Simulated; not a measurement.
# Mo2Se4 sheet: single point, part 2 of 4

Aim: for Mo2Se4 sheet, 6 runs in a chain (single point).

DFT LDA, spin-orbit coupling, plane waves, PAW.

### Step 4. Single point

Contents of input.yaml:

```yaml
crystal:
  lattice:
    - [3.29, 0.0, 0.0]
    - [-1.645, 2.849224, 0.0]
    - [0.0, 0.0, 25.5583336]
  atoms:
    - { symbol: Se, position: [0.666667, 0.333333, 0.3130094522] }
    - { symbol: Mo, position: [0.333333, 0.666667, 0.3784039974] }
    - { symbol: Se, position: [0.666667, 0.333333, 0.4437854196] }
    - { symbol: Se, position: [0.333333, 0.666667, 0.5562145804] }
    - { symbol: Mo, position: [0.666667, 0.333333, 0.6215960026] }
    - { symbol: Se, position: [0.333333, 0.666667, 0.6869905478] }
scf:
  occupations: { method: fixed }
  n_extra_bands: 6
output: {}
kpoints:
  mp_grid: { grid: [12, 12, 1] }
efield:
  axis: 3
  dipole_correction: true
hamiltonian:
  xc: lda
  pseudopotentials: { kind: paw_fr }
magnetization:
  noncollinear: true
  spin_orbit: true
```

Started as:

```bash
$ dft run input.yaml --threads 2 --pin off --max-ram 6144MiB --backend cpu --events-out ev --progress --plain --runs-dir out
```

What it wrote, shortened:

```text
Warning: the atoms were moved onto the symmetric positions of the space group found under crystal.symmetry.tolerance 1.0e-5 (fractional; no operation is sought that the atoms, as they stand in a round, miss by more than twice it, and no atom is moved by as much as it), and the run uses [...]
Warning: RAYON_NUM_THREADS=2 ignored (pool sized by the plan → 2); use --threads N
scf.n_extra_bands = 6 over 92 filled bands (N_el = 92.0): the run solves 98 bands
[...]
Pseudopotentials: kind: paw_fr
Pseudopotential: Se, paw_fr, valence charge 16, recommended cutoff 420 eV (normal), Se.paw#standard-fr
[...]
  site 2: m = (+0.0000, +0.0000, +0.0000) μB, |m| = 0.0000 μB  (R = 1.04 Å)
  site 3: m = (+0.0000, +0.0000, +0.0000) μB, |m| = 0.0000 μB  (R = 1.04 Å)
  site 4: m = (+0.0000, +0.0000, +0.0000) μB, |m| = 0.0000 μB  (R = 1.04 Å)
  site 5: m = (+0.0000, +0.0000, +0.0000) μB, |m| = 0.0000 μB  (R = 1.04 Å)
Free energy (F): -31225.802655 eV
[...]
E sigma→0 (E₀):  -31225.802655 eV
Fermi energy:    3.616027 eV
Dipole field:    D = 0.000007 V/Å  (p = 0.000009 e·Å, saw-weighted, corrected)
Work function:   Φ+ = 5.1383 eV   Φ− = 5.1385 eV
Levels:          The Fermi level and band energies are counted from a zero that moves with the ramp; work functions are not
[...]
--- Band table (eV; the first three rows and the last of 19) ---
[...]
```

Run time: 51 s. Hardware: 2 threads of Intel Xeon 6975P-C (Granite Rapids), shared host; peak memory 1.7 GiB.

(Continued in part 3 of 4.)
